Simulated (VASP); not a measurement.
Crystal: ZrO2, a slab with vacuum.

```
Zr O
1.0
     3.13090    0.00000    0.00000
    -1.56545    2.71144    0.00000
     0.00000    0.00000   29.69126
Zr O
1 2
Direct
  0.33333 0.66667 0.30312
  0.66667 0.33333 0.34205
  0.66667 0.33333 0.26419
```

The cell was built by a generator and needn't be a form met in nature.

Base run:

- Program: VASP 6.6.1
- Functional: r2SCAN
- Potentials or basis: VASP PAW PBE potentials, release 64 (Zr_sv, O)
- Cutoff: 520 eV
- k mesh: 12 × 12 × 1
- Occupations: gaussian, width 0.01 eV
- Spin: no spin polarisation

Its results: band gap on the k mesh 2.13 eV, indirect (least direct gap 2.25 eV); largest force 0.022 eV/Å.

**Question.** The run is repeated on the same cell with these changes: functional from r2SCAN to PBE. What comes out?

**Answer.** Band gap on the k mesh 1.72 eV, indirect (least direct gap 1.83 eV); largest force 0.338 eV/Å.

r2SCAN gives the wider gap, since meta-GGAs in the generalised Kohn-Sham scheme recover part of the derivative discontinuity.

Caveats: the PAW data sets were made with another functional, which shifts forces and pressure a little (some runs).

A k mesh can miss the band edges.

Not every run made on this cell is shown here.

Wall time of the runs with 3 atoms in the input: PBE single point, 86 s; r2SCAN single point, 4.4 min. They ran on one MPI rank of Intel Xeon 6975P-C (Granite Rapids). Launch command: `mpirun -np 1 vasp_std > vasp.out`. Each time covers all that its run computed. The hosts were shared, so the times are rough.
